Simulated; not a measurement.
A relaxed cell of Hf3H is given with its symmetry left out. The cell was found from a proposed guess, not taken from experiment.

The calculation used DFT PBE, scalar-relativistic, plane waves, PAW. Cutoff 420 eV, Γ-centred mesh, Gaussian smearing, no spin polarisation.

```xyz
8
Lattice="3.2148 0.0000 0.0000 -1.6074 2.7841 0.0000 0.0000 0.0000 15.8110" Properties=species:S:1:pos:R:3 pbc="T T T"
Hf    0.0000    1.8561    1.2409
Hf    1.6074    0.9280    4.0971
Hf    1.6074    0.9280   14.5700
Hf    0.0000    1.8561   11.7139
Hf    0.0000    1.8561    6.6322
Hf    1.6074    0.9280    9.1787
H     0.0000    1.8561    3.2734
H     1.6074    0.9280   12.5375
```

Formation energies are uncorrected and refer to the elements' standard structures at the same level (H₂ as a molecule).

(1) What space group does it have?

(2) How far does it lie from the elements in energy?

(3) Is it a metal?

## Answers

(1) P-3m1 (No. 164). Conventional cell: a = 3.215 Å, c = 15.811 Å. Hf on its first site is surrounded by 1 H at 2.03 Å, 9 Hf at 3.10–3.21 Å and 3 Hf at 3.41 Å; Hf on its second site is surrounded by 3 H at 2.03 Å, 9 Hf at 3.14–3.21 Å and 3 Hf at 3.41 Å; Hf on its third site has 12 Hf at 3.14–3.21 Å and 1 H at 3.36 Å; around H lie 4 Hf at 2.03 Å, 6 H at 3.21 Å and 1 Hf at 3.36 Å.

(2) −0.10 eV/atom.

(3) Yes, bands cross the Fermi level on the 12×12×2 mesh.

The last run used a 12×12×2 mesh (in the run's order of axes) for its 8-atom cell and Gaussian smearing of 0.10 eV. These runs have no spin–orbit coupling, which can matter for Hf. With hydrogen, zero-point motion can shift formation energies by some tens of meV/atom. A structure relaxed within its symmetry needn't be a true minimum. Another cell of the same search, in P-3m1, lies 35 meV/atom lower, so this cell isn't the stable form at this level.

Cost: 3 of the runs behind this (PBE cell relaxation; inputs of 8 atoms) took 46 s to 3.5 min of wall time each, on one thread of Intel Xeon at 2.7 GHz. Launch command: `dft run input.yaml --threads 1 --pin off --max-ram 2560MiB --backend cpu --events-out ev --progress --plain --runs-dir out`. The hosts were shared with other jobs. The program was a development build.
